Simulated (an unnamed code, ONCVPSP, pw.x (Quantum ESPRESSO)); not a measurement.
**nickel: does the ONCV potential hold in the solid?**

```
Element                 : nickel
Generator               : ONCVPSP 4.0.1.1 (patched build)
Type                    : optimised norm-conserving Vanderbilt (ONCV)
Functional              : PBE
Relativity              : scalar-relativistic
Frozen core             : [Ne]
Valence charge          : 18
Reference configuration : 3s2 3p6 3d8 (charge +2)
Partial waves           : 3s: rc 1.25 bohr, ncon 4, nbas 8, qcut 10 1/bohr, 2 projectors, debl 1.8 Ha; 3p: rc 1.20 bohr, ncon 4, nbas 9, qcut 10 1/bohr, 2 projectors, debl 2.9 Ha; 3d: rc 1.55 bohr, ncon 4, nbas 8, qcut 12.2 1/bohr, 2 projectors, debl 1.9 Ha
Local potential         : polynomial inside 1.10 bohr (lpopt 5, dvloc0 0 Ha)
Core correction         : none
```

In the s channel the program set the typed energies aside and used -4.805, 0.250 Ha. In the p channel the program set the typed energies aside and used -3.348, 0.250 Ha.

Atomic tests: cutoffs needed: 51 Ha and 57 Ha (the cutoffs (Ha) at which the residual kinetic energy of the hardest occupied pseudo-wave falls to 1 and 0.1 mHa per electron); ghost test: no bound ghost flagged; no localised positive-energy state flagged; largest excitation error: +60 meV (all-electron minus pseudo) for 3s2 3p6 3d7, out of 4 test configurations.

Crystal test: bcc Ni in pw.x 7.5, no spin, 16³ k-points, Fermi–Dirac smearing 0.01 Ry, cutoffs 135/540 Ry. The reference is all-electron LAPW (unnamed code) with the same functional, mesh and smearing; V0 and B0 come from Birch–Murnaghan fits to the pressures at five volumes. Errors are pseudo minus all-electron; Δ is the rms difference of the E(V) curves that follow from these fits, minima aligned, over ±6 % about the mean V0. Mesh and smearing are coarse, so the numbers serve the comparison and aren't converged zero-temperature values; the lattice is a test structure that the element need not adopt. Spin polarisation and strong correlation are left out, which matters for this element.

```csv
V (Å³/atom),P all-electron (GPa),P pseudo (GPa)
10.434,10.64,10.26
10.708,4.67,4.23
10.983,-0.48,-0.85
11.258,-4.92,-5.35
11.532,-8.74,-9.13
```

All-electron: a0 = 2.798 Å (V0 = 10.96 Å³/atom), B0 = 193.3 GPa.

Pseudopotential: mean pressure error (GPa): -0.41; a0 (Å): 2.796; a0 error (%): -0.07; B0 error (%): +1.1; Δ (meV/atom): 1.0.

Task: At the middle volume, how do free energy and pressure move when the wave cutoff is lowered (ecutrho kept at four times it)?

Result:

| cutoff (Ry) | shift of F (meV/atom) | shift of P (GPa) |
| --- | --- | --- |
| 61 | +23238.2 | -1232.42 |
| 81 | +3011.7 | -279.76 |
| 108 | +69.5 | -11.97 |

The run at the middle volume (145 k-points, 12 iterations) took about 2.6 min on one core of a shared host (Neoverse-N1, 64 threads, 124 GiB, load 54).
